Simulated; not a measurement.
## Trial structures of Sc₄SiN: starts and ends

Level of theory: DFT PBE, scalar-relativistic, plane waves, PAW. Settings: cutoff 420 eV, Γ-centred meshes spaced at most about 0.3 Å⁻¹, and about 0.25 Å⁻¹ or finer for metals (2π included), Gaussian smearing. No spin polarisation in the final relaxations.

Each guess was relaxed in cell and atoms at zero pressure, within the symmetry of its start. Temperature and zero-point effects are left out. Coordination counts Sc or Si atoms around N (for each partner element, those within 1.25 times its shortest distance or 1.15 times the sum of covalent radii, where it is the nearest in units of that sum or under 1.3; the shortest distance is added where it is long for a bond).

```tsv
guess	made from	start group	V start (Å³/atom)	end group	V end (Å³/atom)	coordination at the end	gap on mesh (eV)	E over the lowest end (meV/atom)
1	KClO4 type	F-43m	17.0	F-43m	28.7	N 4	0	722
2	YbInCu4 type	F-43m	15.3	?	?	?	?	?
3	Hf4AgPd type	P4/mmm	17.2	P4/mmm	17.1	N 8	0	0
4	TaVB4 type	P6/mmm	13.7	P6/mmm	17.4	N 12 from 3.0 Å	0	1147
5	CeAlCo4 type	Cmmm	16.1	Cmmm	23.0	N 2	0	488
```

Guess 2 as it starts:

```cif
data_structure
_symmetry_space_group_name_H-M 'F-43m'
_symmetry_Int_Tables_number 216
_cell_length_a 7.1561
_cell_length_b 7.1561
_cell_length_c 7.1561
_cell_angle_alpha 90.000
_cell_angle_beta 90.000
_cell_angle_gamma 90.000
_cell_volume 366.46
loop_
_atom_site_label
_atom_site_type_symbol
_atom_site_symmetry_multiplicity
_atom_site_Wyckoff_symbol
_atom_site_fract_x
_atom_site_fract_y
_atom_site_fract_z
_atom_site_occupancy
Sc1 Sc 16 e 0.87469 0.37469 0.87469 1
Si1 Si 4 a 0.00000 0.00000 0.00000 1
N1 N 4 d 0.25000 0.25000 0.75000 1
```

Task: Fill in the missing row: what does this guess relax into, and where does it rank?

Result: It ends in space group F-43m (No. 216), with a = 7.718 Å, 19.2 Å³/atom and no gap. It lies 1.40 eV/atom over the lowest end, above guess 4 and so the highest of the set. Counting Sc or Si atoms around N, this end has N 12 from 3.2 Å and the lowest (guess 3) has N 8.

```xyz
6
Lattice="0.0000 3.8592 3.8592 3.8592 0.0000 3.8592 3.8592 3.8592 0.0000" Properties=species:S:1:pos:R:3 pbc="T T T"
Sc    2.8866    4.8317    2.8866
Sc    4.8317    2.8866    2.8866
Sc    4.8317    4.8317    4.8317
Sc    2.8866    2.8866    4.8317
Si    0.0000    0.0000    0.0000
N     1.9296    1.9296    1.9296
```

Formation energies are uncorrected and refer to the elements' standard structures at the same level (N₂ as a molecule).

Task: Is the lowest end bound against the elements?

Result: Yes: its formation energy is −0.47 eV/atom. Whether it is stable depends on the other phases of the system, which aren't compared here.

Cells relaxed within their symmetry can be saddle points. A lower structure may well exist outside this small set. Some structure types and database cells were kept out of the candidates from the start, so a known form may be missing.

Timing: 5 of the runs behind this (PBE cell relaxation; inputs of 6 atoms) took 26 s to 1.7 min of wall time each (median 52 s), on one thread of Intel Xeon Platinum 8375C (Ice Lake). Launch command: `dft run input.yaml --threads 1 --pin off --max-ram 2560MiB --backend cpu --events-out ev --progress --plain --runs-dir out`. The hosts were shared, and the program was a development build.
